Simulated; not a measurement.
Level of theory: DFT PBE, scalar-relativistic, plane waves, PAW. The screen uses 420 eV, coarse Γ-centred meshes (up to 0.6 Å⁻¹ on the start cell), Gaussian smearing of 0.2 eV, tolerances of 0.08 eV/Å and 0.8 GPa and 16 steps at most, with the symmetry of each start kept. No spin polarisation. Energies are free energies per atom, good to about 0.1 eV/atom between metallic cells, end volumes are rough, and groups of ends are read at 0.1 Å.

Two unrelaxed guesses for Si2N:

A.

```yaml
crystal:
  lattice:
    - [2.73480, -3.93213, 0.00000]
    - [2.73480, 3.93213, 0.00000]
    - [0.00000, 0.00000, 3.85991]
  atoms:
    - { symbol: Si, position: [0.43107, 0.17713, 0.86674] }
    - { symbol: Si, position: [0.56893, 0.82287, 0.36674] }
    - { symbol: Si, position: [0.17713, 0.43107, 0.13326] }
    - { symbol: Si, position: [0.82287, 0.56893, 0.63326] }
    - { symbol: N, position: [0.31747, 0.68253, 0.75000] }
    - { symbol: N, position: [0.68253, 0.31747, 0.25000] }
```

B.

```yaml
crystal:
  lattice:
    - [2.37056, -1.67103, 0.00000]
    - [2.37056, 1.67103, 0.00000]
    - [-2.28940, 0.00000, 5.32951]
  atoms:
    - { symbol: Si, position: [0.00000, 0.00000, 0.00000] }
    - { symbol: Si, position: [0.50000, 0.50000, 0.50000] }
    - { symbol: N, position: [0.00000, 0.00000, 0.50000] }
```

Question: Which is lower as given, and which after relaxing?

Answer: As given, B is lower by 0.22 eV/atom. Relaxed, A is lower by 0.18 eV/atom, so the order turns round. A goes from C222_1 at 13.8 Å³/atom to C222_1 at 13.6 Å³/atom and gains 0.99 eV/atom. B goes from C2/m at 14.1 Å³/atom to P4/mmm at 11.9 Å³/atom and gains 0.59 eV/atom. The closest pair in B goes from Si–N at 1.67 Å to Si–N at 1.85 Å. At the end: counting N atoms around Si (those within 1.25 times the shortest such distance or 1.15 times the sum of covalent radii; the shortest distance is added where it is long for a bond; a slash parts the counts of unlike sites), A has Si 2 and B has Si 4/8 from 3.2 Å. A holds Si–Si chains (shortest 2.29 Å); in B the shortest Si–Si distance is 2.59 Å, near bonding range too. The lowest end among all the guesses of this search lies 0.23 eV/atom under the better of the two.

Timing: of two of the runs behind this (PBE cell relaxation; inputs of 3 to 6 atoms), the shorter took 9.5 s of wall time and the longer 13 s, on one thread of AMD EPYC 9R45 (Zen 5). Launch command: `dft run input.yaml --threads 1 --pin off --max-ram 2560MiB --backend cpu --events-out ev --progress --plain --runs-dir out`. The hosts were shared, and the program was a development build.
